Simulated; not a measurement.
These are results of DFT PBE, scalar-relativistic, plane waves, PAW, not measurements. Each cell gets a short relaxation within its symmetry: 420 eV, a coarse mesh through Γ, smearing of 0.2 eV, at most 16 steps to 0.08 eV/Å and 0.8 GPa. No spin polarisation. Energies are free energies per atom, good to about 0.1 eV/atom between metallic cells, end volumes are rough, and groups of ends are read at 0.1 Å.

Two unrelaxed guesses for In₂Ga₃As₃:

A.

```xyz
8
Lattice="6.9017 0.0000 0.0000 -3.4508 5.9770 0.0000 0.0000 0.0000 4.8218" Properties=species:S:1:pos:R:3 pbc="T T T"
In    0.0000    3.9847    0.0000
In    3.4508    1.9923    0.0000
Ga    4.3161    0.0000    0.0000
Ga   -2.1580    3.7378    0.0000
Ga    1.2928    2.2392    0.0000
As    3.5261    0.0000    2.4109
As   -1.7631    3.0537    2.4109
As    1.6878    2.9233    2.4109
```

B.

```xyz
8
Lattice="4.6616 0.0000 0.0000 0.0000 4.6616 0.0000 0.0000 0.0000 9.5009" Properties=species:S:1:pos:R:3 pbc="T T T"
In    0.0000    0.0000    7.4666
In    0.0000    0.0000    2.0343
Ga    0.0000    2.3308    4.7505
Ga    2.3308    0.0000    4.7505
Ga    0.0000    0.0000    0.0000
As    2.3308    2.3308    3.5911
As    2.3308    2.3308    5.9098
As    0.0000    0.0000    4.7505
```

Question: Does the order of the two change on relaxation?

Answer: As given, B is lower by 0.43 eV/atom. Relaxed, A is lower by 0.25 eV/atom, so the order turns round. A goes from P-62m at 24.9 Å³/atom to P-62m at 25.1 Å³/atom and gains 1.40 eV/atom. B goes from P4/mmm at 25.8 Å³/atom to P4/mmm at 36.4 Å³/atom and gains 0.73 eV/atom. The closest pair in A goes from In–Ga at 2.17 Å to Ga–As at 2.52 Å. The closest pair in B goes from In–Ga at 2.03 Å to Ga–As at 2.51 Å. At the end: counting As atoms around Ga and In (those within 1.25 times the shortest such distance or 1.15 times the sum of covalent radii; a plus sign parts nearer from farther groups; the shortest distance is added where it exceeds 1.18 times the sum of covalent radii; a slash parts the counts of unlike sites), A has In 6, Ga 2 and B has In 1, Ga 2+4/10 from 5.7 Å. B holds As–As pairs (shortest 2.58 Å); in A the shortest As–As distance is 3.97 Å. The lowest end among all the guesses of this search lies 0.20 eV/atom under the better of the two.

Timing: of two of the runs behind this (PBE cell relaxation; inputs of 8 atoms), the shorter took 76 s of wall time and the longer 77 s, on one thread of Intel Xeon 6975P-C (Granite Rapids). Launch command: `dft run input.yaml --threads 1 --pin off --max-ram 2560MiB --backend cpu --events-out ev --progress --plain --runs-dir out`. The hosts were shared, so the times are rough. The program was a development build.
